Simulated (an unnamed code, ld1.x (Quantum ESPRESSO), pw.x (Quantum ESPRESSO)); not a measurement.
pw.x on diamond Mg: one setting changed

Potential: norm-conserving Troullier–Martins (Kleinman–Bylander form), ld1.x (Quantum ESPRESSO) 7.5, PBE; core [Ne], reference 3s1.5 3p0.5; waves: 3p (bound): rc 2.40 bohr; 3s (bound): rc 1.95 bohr; local part: the s channel; core correction: Bessel-smoothed model core inside 1.65 bohr.

The reference run (k-mesh 8³, cutoffs 50/200 Ry, Fermi–Dirac 0.01 Ry, mixing_beta 0.4, conv_thr 1e-9, no spin) gives 0.00 GPa at 40.566 Å³/atom, where all-electron LAPW gives -0.01 GPa. This run, with its own iteration cap, changes degauss to 1e-05, a wrong or extreme entry chosen on purpose.

```
&control
  calculation='scf', prefix='x', pseudo_dir='./', outdir='./tmp', tstress=.true., disk_io='none'
/
&system
  ibrav=0, nat=2, ntyp=1, ecutwfc=50, ecutrho=200, nbnd=9,
  occupations='smearing', smearing='fd', degauss=1e-05
/
&electrons
  conv_thr=1e-09, mixing_beta=0.4, electron_maxstep=70
/
ATOMIC_SPECIES
Mg 1.0 Mg.UPF
CELL_PARAMETERS angstrom
  0.00000000 3.43600718 3.43600718
  3.43600718 0.00000000 3.43600718
  3.43600718 3.43600718 0.00000000
ATOMIC_POSITIONS crystal
Mg 0.0000 0.0000 0.0000
Mg 0.2500 0.2500 0.2500
K_POINTS automatic
8 8 8 0 0 0
```

```bash
pw.x < Mg.scf.in > Mg.scf.out
```

Task: How does the run end?

Result: It converges in 7 iterations; the free energy moves by +20.4 meV/atom and the pressure by +0.03 GPa. With next to no smearing the run approaches the zero-width result on this mesh, which converges more slowly with k-points.

```
Message from routine setup:
     using ibrav=0 with symmetry is DISCOURAGED, use correct ibrav instead
     lattice parameter (alat)  =       9.1826  a.u.
     unit-cell volume          =     547.5059 (a.u.)^3
     number of electrons       =         4.00
     number of Kohn-Sham states=            9
     kinetic-energy cutoff     =      50.0000  Ry
     charge density cutoff     =     200.0000  Ry
     scf convergence threshold =      1.0E-09
     Exchange-correlation= PBE
     number of k points=    29  Fermi-Dirac smearing, width (Ry)=  0.0000
     iteration #  1     ecut=    50.00 Ry     beta= 0.40
     total energy              =      -9.13414585 Ry
     estimated scf accuracy    <       0.00205045 Ry
     iteration #  2     ecut=    50.00 Ry     beta= 0.40
     total energy              =      -9.13439005 Ry
     estimated scf accuracy    <       0.00080536 Ry
     iteration #  3     ecut=    50.00 Ry     beta= 0.40
     total energy              =      -9.13441782 Ry
     estimated scf accuracy    <       0.00000269 Ry
     iteration #  4     ecut=    50.00 Ry     beta= 0.40
     total energy              =      -9.13442594 Ry
     estimated scf accuracy    <       0.00000051 Ry
     iteration #  5     ecut=    50.00 Ry     beta= 0.40
     total energy              =      -9.13442597 Ry
     estimated scf accuracy    <          4.2E-09 Ry
     iteration #  6     ecut=    50.00 Ry     beta= 0.40
     total energy              =      -9.13442598 Ry
     estimated scf accuracy    <          1.3E-09 Ry
     iteration #  7     ecut=    50.00 Ry     beta= 0.40
     the Fermi energy is     0.5914 ev
!    total energy              =      -9.13442598 Ry
     estimated scf accuracy    <          2.7E-11 Ry
     smearing contrib. (-TS)   =      -0.00000032 Ry
     The total energy is F=E-TS. E is the sum of the following terms:
     one-electron contribution =       1.41401142 Ry
     hartree contribution      =       0.11919080 Ry
     xc contribution           =      -7.34915892 Ry
     ewald contribution        =      -3.31846896 Ry
     convergence has been achieved in   7 iterations
          total   stress  (Ry/bohr**3)                   (kbar)     P=        0.31
     Message from routine punch:
     Nothing written, as per user request (disk_io='none')
```

The run took about 12 s on one core of a shared host (Neoverse-V2, 96 threads, 742 GiB, load 33).
